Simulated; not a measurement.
# A free layer of TiO2, part 2 of 3

The task, for TiO2: relax the free sheet, then compute the sheet's bands, levels and charges.

DFT PBE+D3(BJ), scalar-relativistic, plane waves, PAW. The steps go on from the part before.

**4. Full relaxation**

input.yaml

```yaml
crystal:
  lattice:
    - [2.9771316959, 0.0, 0.0]
    - [-1.4885658479, 2.578271679, 0.0]
    - [0.0, 0.0, 32.0]
  atoms:
    - { symbol: Ti, position: [0.0, 0.0, 0.5] }
    - { symbol: O, position: [0.3333333333, 0.6666666667, 0.5302788382] }
    - { symbol: O, position: [0.6666666667, 0.3333333333, 0.4697211618] }
  periodic: [true, true, false]
basis:
  ecutwfc: 420
kpoints:
  mp_grid: { grid: [12, 12, 1] }
hamiltonian:
  xc: pbe
  dispersion: d3bj
scf:
  occupations: { method: gaussian, width: 0.02 }
output:
  forces: true
  stress: true
  eigenvalues: true
  write_density: true
  write_potential: true
  elf: true
  volumetric_format: npy
relax:
  adjacent_minimum: "off"
  f_tol: 0.005
  max_steps: 80
  cell: { stress_2d_tol: 0.02 }
```

Launch:

```sh
> dft run input.yaml --threads 2 --pin off --max-ram 5120MiB --backend cpu --events-out ev --progress --plain --runs-dir out
```

Standard output:

```text
Warning: RAYON_NUM_THREADS=2 ignored (pool sized by the plan → 2); use --threads N
Engine: dft, x86_64-unknown-linux-gnu
Pseudopotentials: kind: paw
Pseudopotential: Ti, paw, valence charge 12, recommended cutoff 420 eV (normal), Ti.paw
Pseudopotential: O, paw, valence charge 6, recommended cutoff 420 eV (normal), O.paw
Functional definition: PBE
  parameter kappa = 0.804
  parameter beta = 0.06672455060314922
  exchange = pbe_x(kappa = kappa, mu = beta*pi^2/3)
  correlation = pbe_c(beta = beta)
Crystal: 3 atoms, lattice volume = 245.627 Å³
Basis set: ecut = 420 eV, 4691 PW (Γ), exchange–correlation on 40×40×432 points (8 copies of the dense FFT grid, shifted against one another)
Bands: 16, of which v1, the nominal top of the filled ones, is band 12 counted from 1 (11 counted from 0)
Symmetry: 12 space group operations
Space group: P-3m1 (ITA 164), of the structure as read, at distance tolerance 6.3e-5 Å
k-points: 19 of 144
Non-local potential: Ti, projectors of the file, l = 0: 3, l = 1: 2, l = 2: 3, l = 3: 1
Non-local potential: O, projectors of the file, l = 0: 2, l = 1: 2, l = 2: 1
PAW form: soft (Blöchl's): semilocal exchange-correlation on the pseudo side does not see the compensation charge
PAW one-centre angular grid: Ti, 590 points (default); XC on 64 Gauss nodes
PAW one-centre angular grid: O, 110 points (default); XC on 64 Gauss nodes
Initial density: superposition of atomic densities (neutral atoms: chi_scale 0, normalization atom), corrected by the library's trained network
Initial wavefunctions: pseudopotential atomic-orbital guess
Functional: x = pbe(κ = 0.804, μ = 0.2195149727645171), c = pbe(β = 0.06672455060314922)
SCF iter   1: F=—  HF=-3638.721748 eV  |F-HF|=—  |Δ(HF+E_count)|=         —  Δρ=2.06e-3  dr2=4.11e-3  ethr=1.77e-3  ⟨swp⟩=11.5  Hψ=2429  notcnv=0
preconditioner: auto → Resta (q_TF=auto, 1.852 Å⁻¹)  ε∞=1.9  [insulator: Δε(μ)=2.743 eV  Ē_g=9.971 eV  σ=0.020 eV  W_gap=1.00  n_scr=18 (ndim 8)  ℏωp=9.5 eV  f_vac=0.842  D(μ)=0.00/eV (n_scr^D=0)  ε∞_Penn≈1.9  vacuum switching on, ρ_ref=7.2e-3 e/Å³]
SCF iter   2: F=—  HF=-3638.721678 eV  |F-HF|=—  |Δ(HF+E_count)|=   7.07e-5  Δρ=1.32e-3  dr2=2.97e-3  ethr=1.71e-5  ⟨swp⟩=4.0  Hψ=980  notcnv=0
SCF iter   3: F=—  HF=-3638.721557 eV  |F-HF|=—  |Δ(HF+E_count)|=   1.21e-4  Δρ=8.55e-4  dr2=1.38e-3  ethr=1.24e-5  ⟨swp⟩=3.3  Hψ=676  notcnv=0
SCF iter   4: F=—  HF=-3638.721516 eV  |F-HF|=—  |Δ(HF+E_count)|=   4.05e-5  Δρ=1.51e-4  dr2=4.05e-5  ethr=5.75e-6  ⟨swp⟩=2.2  Hψ=497  notcnv=0
SCF iter   5: F=—  HF=-3638.721670 eV  |F-HF|=—  |Δ(HF+E_count)|=   1.54e-4  Δρ=7.55e-5  dr2=9.78e-6  ethr=1.69e-7  ⟨swp⟩=3.3  Hψ=647  notcnv=0
SCF iter   6: F=—  HF=-3638.721669 eV  |F-HF|=—  |Δ(HF+E_count)|=   1.15e-6  Δρ=3.45e-5  dr2=2.02e-6  ethr=4.08e-8  ⟨swp⟩=2.4  Hψ=423  notcnv=0
SCF iter   7: F=-3638.721669 eV  HF=-3638.721669 eV  |F-HF|=1.54e-8  |Δ(HF+E_count)|=   4.32e-9  Δρ=5.65e-6  dr2=4.86e-8  ethr=4.17e-10  ⟨swp⟩=15.6  Hψ=3476  notcnv=0
SCF 1 converged in 7 iterations: F = -3638.721669 eV  dr2 = 4.86e-8
relax step   1: F+E_penalty+E_count = -3638.72166869 eV  Δ(F+E_penalty+E_count) = +0.000e0 eV  max|allowed force component| = 3.622e-4 eV/Å  Δτ_max = 0.0000 Å  P = -0.020 N/m  Ω = 245.627 Å³  fix = [c, alpha, beta]  reactions: c -0.000 N/m  (7 SCF iters, dr2 threshold 1.00e-7 eV, accepted)
Crystal: 3 atoms, lattice volume = 245.585 Å³
Initial density: handed on by an earlier stage of this run
Initial wavefunctions: those handed on with the density
iter 1 solved again at ethr=3.19e-9 eV; its pass at ethr=3.10e-3 eV (dr2=7.66e-7 eV) is discarded
SCF iter   1: F=—  HF=-3638.721644 eV  |F-HF|=—  |Δ(HF+E_count)|=         —  Δρ=1.57e-5  dr2=7.16e-7  ethr=3.19e-9  ⟨swp⟩=3.1  Hψ=2650  notcnv=0
preconditioner: auto → Resta (q_TF=auto, 1.852 Å⁻¹)  ε∞=1.9  [insulator: Δε(μ)=2.764 eV  Ē_g=9.996 eV  σ=0.020 eV  W_gap=1.00  n_scr=18 (ndim 8)  ℏωp=9.5 eV  f_vac=0.841  D(μ)=0.00/eV (n_scr^D=0)  ε∞_Penn≈1.9  vacuum switching on, ρ_ref=7.2e-3 e/Å³]
SCF iter   2: F=—  HF=-3638.721695 eV  |F-HF|=—  |Δ(HF+E_count)|=   5.17e-5  Δρ=1.93e-5  dr2=8.94e-7  ethr=2.98e-9  ⟨swp⟩=2.2  Hψ=473  notcnv=0
SCF iter   3: F=—  HF=-3638.721695 eV  |F-HF|=—  |Δ(HF+E_count)|=   1.45e-7  Δρ=3.22e-6  dr2=2.25e-8  ethr=2.98e-9  ⟨swp⟩=3.4  Hψ=555  notcnv=0
SCF iter   4: F=-3638.721695 eV  HF=-3638.721695 eV  |F-HF|=5.91e-11  |Δ(HF+E_count)|=   6.34e-9  Δρ=7.85e-7  dr2=6.88e-10  ethr=3.05e-12  ⟨swp⟩=11.2  Hψ=2877  notcnv=0
SCF 2 converged in 4 iterations: F = -3638.721695 eV  dr2 = 6.88e-10
relax step   2: F+E_penalty+E_count = -3638.72169523 eV  Δ(F+E_penalty+E_count) = -2.655e-5 eV  max|allowed force component| = 1.019e-3 eV/Å  Δτ_max = 0.0002 Å  P = -0.006 N/m  Ω = 245.585 Å³  energy of the carried Pulay correction = +2.554e-5 eV  fix = [c, alpha, beta]  reactions: c -0.000 N/m  (4 SCF iters, dr2 threshold 7.31e-10 eV, accepted)
Initial wavefunctions: pseudopotential atomic-orbital guess (no wavefunctions were taken with the density)
iter 1 solved again at ethr=4.78e-8 eV; its pass at ethr=3.10e-3 eV (dr2=1.15e-5 eV) is discarded
SCF iter   1: F=—  HF=-3638.721544 eV  |F-HF|=—  |Δ(HF+E_count)|=         —  Δρ=1.49e-6  dr2=1.78e-9  ethr=4.78e-8  ⟨swp⟩=6.8  Hψ=4029  notcnv=0
eigensolver tolerance schedule: the retry pair's looser diagonalisation over-reported the residual by 6453.87 of it (diagonalisation noise at 0.11 of the residual, at the tolerance the schedule requests for it); recorded, not acted on — ethr = c·dr2/N_el stays at c = 1.0e-1
preconditioner: auto → Resta (q_TF=auto, 1.852 Å⁻¹)  ε∞=1.9  [insulator: Δε(μ)=2.764 eV  Ē_g=9.995 eV  σ=0.020 eV  W_gap=1.00  n_scr=18 (ndim 8)  ℏωp=9.5 eV  f_vac=0.841  D(μ)=0.00/eV (n_scr^D=0)  ε∞_Penn≈1.9  vacuum switching on, ρ_ref=7.2e-3 e/Å³]
SCF iter   2: F=—  HF=-3638.721656 eV  |F-HF|=—  |Δ(HF+E_count)|=   1.12e-4  Δρ=7.71e-7  dr2=5.91e-10  ethr=7.41e-12  ⟨swp⟩=5.6  Hψ=1070  notcnv=0
SCF iter   3: F=—  HF=-3638.721656 eV  |F-HF|=—  |Δ(HF+E_count)|=  1.40e-10  Δρ=4.60e-7  dr2=2.83e-10  ethr=2.46e-12  ⟨swp⟩=3.1  Hψ=507  notcnv=0
SCF iter   4: F=—  HF=-3638.721656 eV  |F-HF|=—  |Δ(HF+E_count)|=  8.91e-11  Δρ=3.65e-7  dr2=2.69e-10  ethr=1.18e-12  ⟨swp⟩=3.1  Hψ=557  notcnv=0
SCF iter   5: F=-3638.721656 eV  HF=-3638.721656 eV  |F-HF|=2.41e-11  |Δ(HF+E_count)|=  2.41e-11  Δρ=2.85e-8  dr2=1.40e-12  ethr=1.00e-12  ⟨swp⟩=11.0  Hψ=2340  notcnv=0
SCF 3 converged in 5 iterations: F = -3638.721656 eV  dr2 = 1.40e-12
relax step   3: F+E_penalty+E_count = -3638.72165606 eV  Δ(F+E_penalty+E_count) = +3.917e-5 eV  max|allowed force component| = 1.019e-3 eV/Å  Δτ_max = 0.0000 Å  P = -0.007 N/m  Ω = 245.585 Å³  fix = [c, alpha, beta]  reactions: c -0.000 N/m  stress off target by 6.55e-3 N/m on what of the cell is left free  SCF on the basis re-selected at this cell (its energy is not comparable with the rows above)  (5 SCF iters)
basis re-selected at this cell: Δ(F+E_penalty+E_count) = +3.917e-5 eV, ΔP = -0.001 N/m vs the last step (what re-selecting the basis moved, of the pressure what is left beyond the Pulay correction that the steps carried, after the strain that the cell walked since its last selection, with what the two solves' SCF thresholds leave and, on support functions, any second-order correction that the steps lacked; it is no measure of the basis error at this ecutwfc). This SCF's stress stands 6.55e-3 N/m from its target on what of the cell is left free (relax.cell.stress_2d_tol is 2.00e-2 N/m) and its largest allowed force component is 1.02e-3 eV/Å (relax.f_tol is 5.00e-3 eV/Å): within both
WARN: The output density's exchange-correlation potential varies sharply where the density is thin. Do not read a vacuum level from v_tot or v_xc, or from such a field of the output density. On a cell that repeats whose density bears no net charge and no dipole along the vacuum's axis use v_es (v_loc + v_h of the components); under efield.dipole_correction with no amplitude use v_es + v_field, which holds any external_charges[].barrier, or the levels of the report's work_function block, which leave it out; under a non-zero efield.amplitude the vacuum is tilted and has no level; on a cell that repeats and bears such a dipole with no correction it is tilted too, and efield.dipole_correction with no amplitude gives each side of its ramp a level where efield: is served; in a cell that repeats whose density bears a net charge (total_charge, or a fill off its count) it is curved and has none; of a slab under crystal.periodic whose density bears no net charge use v_es, which has a level on each side, short of where the two are joined; of another it falls or rises all the way out and has none; of a slab beside external_charges read slab_vacuum_level instead, which it has where they leave it neutral. The grid or the basis barely resolves most such structure, and the values can differ between equally converged runs; as a rule a tighter scf.convergence.dr2_threshold does not remove it. Where the density itself ripples (under the LDA too) a higher basis.ecutwfc lessens it. The files hold the spikes' plane waves up to the density's cutoff. Files: v_tot_of_output_density and the like, and their columns of v_z.tsv (output.write_potential); v_xc_of_output_density and the like, and their columns of v_comp_z.tsv (output.write_potential_components). Measured: with its Gaussian average of σ = 0.25 Å subtracted twice, the exchange-correlation potential is over 0.1 eV at 28 of the grid points where the equally averaged density (valence and model cores) is under 1e-3 e/Å³, and 0.142 eV at the most among them, at an averaged density of 1.4e-6 e/Å³. The input density's (outcome.potential() and, of a run that writes arrays, v_tot and v_xc) is over 0.1 eV, so measured, at 24 points of its own thin density, 0.137 eV at the most. See output.write_potential in the manual, Limitations
SCF converged after 5 iterations
Free energy (F): -3638.721656 eV
Harris-Foulkes:  -3638.721656 eV  (|F-HF|=2.41e-11)
Internal energy: -3638.721656 eV  (E = F + TS)
E sigma→0 (E₀):  -3638.721656 eV
Fermi energy:    -6.956769 eV
--- Per-component energies (eV) ---
  E_band       = -598.469504
  E_kinetic    = 622.614989
  E_local      = -49376.581693  (includes V_loc(G=0)·N_el)
  E_nonlocal   = 98.359503
  E_hartree    = 24303.306862
  E_xc         = -246.206430
  E_vxc        = -311.761312  (∫ρ·V_xc dr)
  E_paw        = -1360.784587  (= ΣΔE_a)
  E_vpaw       = -237.719847  (= ΣTr[D̂ρ^β])
  E_aug_tail   = 0.005129  (compensation charges beyond the density's cutoff)
  E_ewald      = 22320.969524
  E_disp       = -0.404952  (pairwise vdW)
  E_smearing   = -0.000000  (= −TS)
  E_closure    = 0.000000  (closes the sum)
  Σ components = -3638.721656   (vs F -3638.721656, Δ=0.00e0)
--- Forces (eV/Å), atoms counted from 1 ---
  atom   1  Ti     0.00000000    -0.00000000     0.00000000
  atom   2  O      0.00000000    -0.00000000    -0.00101891
  atom   3  O     -0.00000000     0.00000000     0.00101891
  max |Σ_I F_I| component: 9.25e-18 eV/Å
--- 2D stress c σ (N/m, compression-positive) ---
       -0.006554       0.000000       0.000000
       -0.000000      -0.006554       0.000000
        0.000000       0.000000      -0.000000
  P = ½ c Tr σ = -0.0066 N/m
--- Band table (eV; the first three rows and the last of 19) ---
  k-point 0: bands = ["-64.5865", "-40.8594", "-40.5749", "-40.5749", "-25.7423", "-23.9653", "-11.9862", "-11.9274", "-11.9274", "-8.9705", "-8.4858", "-8.4858", "-5.5749", "-5.5749", "-3.8627", "-1.3789"]
  k-point 1: bands = ["-64.5815", "-40.8505", "-40.6173", "-40.5828", "-25.6498", "-24.0127", "-11.9791", "-11.8858", "-11.8553", "-8.9030", "-8.7602", "-8.6417", "-5.4767", "-5.4062", "-3.8891", "-1.6288"]
  k-point 2: bands = ["-64.5678", "-40.8267", "-40.7307", "-40.6043", "-25.3988", "-24.1366", "-12.0587", "-11.6612", "-11.6131", "-9.6526", "-8.9814", "-8.5065", "-5.3114", "-5.0426", "-3.9780", "-2.0741"]
  k-point 18: bands = ["-64.5019", "-40.9830", "-40.9830", "-40.7065", "-24.4172", "-24.4172", "-11.8043", "-11.8043", "-11.0802", "-9.7666", "-9.7666", "-9.3919", "-5.3470", "-4.2877", "-4.2877", "-1.9518"]
--- Relaxed structure (2 steps of the walk, 2 accepted, 1 SCFs on fresh bases) ---
  F+E_penalty+E_count = -3638.72165606 eV   max|allowed force component| = 1.019e-3 eV/Å   (the final SCF, on the basis selected at the relaxed cell)
  cell:  # Å, volume = 245.5848 Å³
    - [2.9768739635544677, -2.8864908471282345e-11, 9.966499931467815e-87]
    - [-1.488436981752236, 2.5780484763170732, 2.987127248624059e-86]
    - [1.0712592871268087e-85, 4.3259394559996556e-85, 32.0]
  atoms:
    - { symbol: Ti, position: [-5.723618519558441e-35, -6.408402564370106e-46, 0.5] }
    - { symbol: O, position: [0.3333333333333333, 0.6666666666666666, 0.5302843594005003] }
    - { symbol: O, position: [0.6666666666666666, 0.3333333333333333, 0.4697156405994997] }
```

Run time: 5 s. Hardware: 2 threads of Intel Xeon 6975P-C (Granite Rapids), shared host; peak memory 0.55 GiB.

Step by step:

```
step  energy from step 1 (eV/cell)  largest force component (eV/Å)
   1                        0.0000                          0.0004
   2                        0.0000                          0.0010
   3                        0.0000                          0.0010
```

Step 1 is the start. Step 3 repeats the geometry before it on a plane-wave basis chosen anew for that cell, so its energy need not be comparable with the rows above.

|  | before | after | change |
| --- | --- | --- | --- |
| a (Å) | 2.977 | 2.977 | -0.0 % |
| b (Å) | 2.977 | 2.977 | -0.0 % |
| γ (°) | 120.00 | 120.00 | +0.0 % |
| thickness between outer atoms (Å) | 1.938 | 1.938 | +0.0 % |

Read from this run: gap on the mesh 2.76 eV; ionisation potential 8.34 eV; electron affinity 5.57 eV.

Plane-averaged electrostatic potential energy of an electron across the slab, counted from the valence-band top:

z (Å), V (eV) and a bar:
```
     9.19       8.34 ##############################
     9.48       8.34 ##############################
     9.78       8.34 ##############################
    10.07       8.34 ##############################
    10.37       8.34 ##############################
    10.67       8.34 ##############################
    10.96       8.34 ##############################
    11.26       8.34 ##############################
    11.56       8.34 ##############################
    11.85       8.34 ##############################
    12.15       8.34 ##############################
    12.44       8.34 ##############################
    12.74       8.33 ##############################
    13.04       8.32 ##############################
    13.33       8.28 ##############################
    13.63       8.18 ##############################
    13.93       7.87 #############################
    14.22       6.96 ############################
    14.52       3.06 ######################
    14.81      -2.68 #############
    15.11      -7.08 #######
    15.41      -9.83 ##
    15.70     -10.42 #
    16.00     -11.35 
    16.30     -10.42 #
    16.59      -9.83 ##
    16.89      -7.08 #######
    17.19      -2.68 #############
    17.48       3.06 ######################
    17.78       6.96 ############################
    18.07       7.87 #############################
    18.37       8.18 ##############################
    18.67       8.28 ##############################
    18.96       8.32 ##############################
    19.26       8.33 ##############################
    19.56       8.34 ##############################
    19.85       8.34 ##############################
    20.15       8.34 ##############################
    20.44       8.34 ##############################
    20.74       8.34 ##############################
    21.04       8.34 ##############################
    21.33       8.34 ##############################
    21.63       8.34 ##############################
    21.93       8.34 ##############################
    22.22       8.34 ##############################
    22.52       8.34 ##############################
    22.81       8.34 ##############################
```

Density in a lattice plane of the grid's cell (edges 2.98 and 32.00 Å, at 0.333 of the third edge), which holds O.

Values in e/Å³, 12 rows by 6 columns:
```
0.00 0.00 0.00 0.00 0.00 0.00
0.00 0.00 0.00 0.00 0.00 0.00
0.00 0.00 0.00 0.00 0.00 0.00
0.00 0.00 0.00 0.00 0.00 0.00
0.00 0.00 0.00 0.00 0.00 0.00
0.37 0.69 0.37 0.32 0.43 0.32
0.00 0.00 0.00 0.01 0.01 0.01
0.00 0.00 0.00 0.00 0.00 0.00
0.00 0.00 0.00 0.00 0.00 0.00
0.00 0.00 0.00 0.00 0.00 0.00
0.00 0.00 0.00 0.00 0.00 0.00
0.00 0.00 0.00 0.00 0.00 0.00
```
Columns run along the first of these edges and rows up along the second, over one cell in 6 and 12 even steps from the bottom left corner. Atoms in the plane (fractional): O at (0.67, 0.47).

ELF in the same plane.

Values, 12 rows by 6 columns:
```
0.00 0.00 0.00 0.00 0.00 0.00
0.00 0.00 0.00 0.00 0.00 0.00
0.00 0.00 0.00 0.00 0.00 0.00
0.00 0.00 0.00 0.00 0.00 0.00
0.02 0.04 0.02 0.00 0.00 0.00
0.08 0.20 0.09 0.28 0.57 0.28
0.02 0.00 0.02 0.11 0.16 0.11
0.00 0.00 0.00 0.00 0.00 0.00
0.00 0.00 0.00 0.00 0.00 0.00
0.00 0.00 0.00 0.00 0.00 0.00
0.00 0.00 0.00 0.00 0.00 0.00
0.00 0.00 0.00 0.00 0.00 0.00
```
Columns run along the first of these edges and rows up along the second, over one cell in 6 and 12 even steps from the bottom left corner. Atoms in the plane (fractional): O at (0.67, 0.47).

Both are smooth fields of the valence electrons: close to the nuclei they are not physical.

The highest ELF values outside the cores: 0.85 in the shell around O, 0.6 Å from O.

[end of part 2 of 3]
